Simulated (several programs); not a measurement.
What each method gives for SrFCl (Janus 2H monolayer)

SrFCl as a Janus 2H monolayer, relaxed with r2SCAN in the unnamed code, was computed with several methods. In-plane lattice: a = 3.893 Å, b = 3.893 Å, γ = 120.0°; thickness between the outer nuclei 2.89 Å. Sr is surrounded by 3 F at 2.50 Å and 3 Cl at 2.88 Å; F is surrounded by 3 Sr at 2.50 Å and 1 Cl at 2.89 Å; Cl is surrounded by 3 Sr at 2.88 Å and 1 F at 2.89 Å. The structure was generated, not taken from experiment, and needn't be the ground state; spin polarisation is off.

```
CELL_PARAMETERS angstrom
3.89273 0.00000 0.00000
-1.94636 3.37120 0.00000
0.00000 0.00000 30.45841
ATOMIC_POSITIONS crystal
Sr 0.33333 0.66667 0.30308
F 0.66667 0.33333 0.33918
Cl 0.66667 0.33333 0.24419
```
The sheet repeats along a and b alone.

Gaps and times are for a single point on this cell. Times are rough, from shared hosts (AMD EPYC 7R43 64-Core Processor; Arm Neoverse V1), and each method has its own mesh and cell size. PM6 (MOPAC), PM7 (MOPAC), GFN1-xTB (tblite), GFN2-xTB (tblite) treat a cluster of cells at its zone centre, which samples few k points: where these miss a band edge, the gap comes out too large for that reason alone. Gaps from k meshes are read at a limited set of points (mesh, symmetry points, PBE's band edges), so each method's own least gap may be somewhat smaller. xTB and the PM methods were fitted mostly to molecules, and can miss a solid's gap by electronvolts. Minimal bases can be far off for gaps. Times of the plane-wave ladder aren't listed, since it ran on unlike processors and cards. GLLB-SC's gap includes the derivative discontinuity. d marks a direct gap, i an indirect one (no mark: not told apart), a dash a value that wasn't computed or didn't pass its checks.

```json
{"method": "PM6 (MOPAC)", "kind": "semi-empirical", "gap (eV)": "9.90", "atoms computed": "cluster", "processor time": "–"}
{"method": "PM7 (MOPAC)", "kind": "semi-empirical", "gap (eV)": "8.98", "atoms computed": "cluster", "processor time": "–"}
{"method": "GFN1-xTB (tblite)", "kind": "tight binding", "gap (eV)": "3.68", "atoms computed": "cluster", "processor time": "–"}
{"method": "GFN2-xTB (tblite)", "kind": "tight binding", "gap (eV)": "2.41", "atoms computed": "cluster", "processor time": "–"}
{"method": "light PBE (260 eV and a coarse mesh)", "kind": "light plane-wave", "gap (eV)": "4.55 d", "atoms computed": "3", "processor time": "4.7 s"}
{"method": "PBE/single zeta (GPAW)", "kind": "small basis", "gap (eV)": "4.65 i", "atoms computed": "3", "processor time": "–"}
{"method": "LDA", "kind": "semilocal", "gap (eV)": "4.34 d", "atoms computed": "3", "processor time": "–"}
{"method": "PBE", "kind": "semilocal", "gap (eV)": "4.59 d", "atoms computed": "3", "processor time": "–"}
{"method": "r2SCAN", "kind": "semilocal", "gap (eV)": "5.15 d", "atoms computed": "3", "processor time": "–"}
{"method": "GLLB-SC (GPAW)", "kind": "model potential", "gap (eV)": "9.35", "atoms computed": "3", "processor time": "–"}
{"method": "PBE+SOC", "kind": "semilocal", "gap (eV)": "4.55 d", "atoms computed": "3", "processor time": "–"}
{"method": "PBE0", "kind": "hybrid", "gap (eV)": "6.55 d", "atoms computed": "3", "processor time": "–"}
{"method": "HSE06", "kind": "hybrid", "gap (eV)": "5.82 d", "atoms computed": "3", "processor time": "–"}
{"method": "r2SCANh", "kind": "hybrid", "gap (eV)": "5.83 d", "atoms computed": "3", "processor time": "–"}
{"method": "r2SCAN0", "kind": "hybrid", "gap (eV)": "6.87 d", "atoms computed": "3", "processor time": "–"}
{"method": "HSE06+SOC", "kind": "hybrid", "gap (eV)": "5.77 d", "atoms computed": "3", "processor time": "–"}
```

Against HSE06 (5.82 eV) and with closed or daggered gaps left aside, the nearest gap at the points sampled is that of r2SCANh (+0.01 eV) and the farthest that of PM6 (MOPAC) (+4.08 eV). HSE06 is only a yardstick of convenience: for gaps this wide it usually falls short of measured ones, so a larger value can be the better one.

Only the rows marked +SOC include spin-orbit coupling.
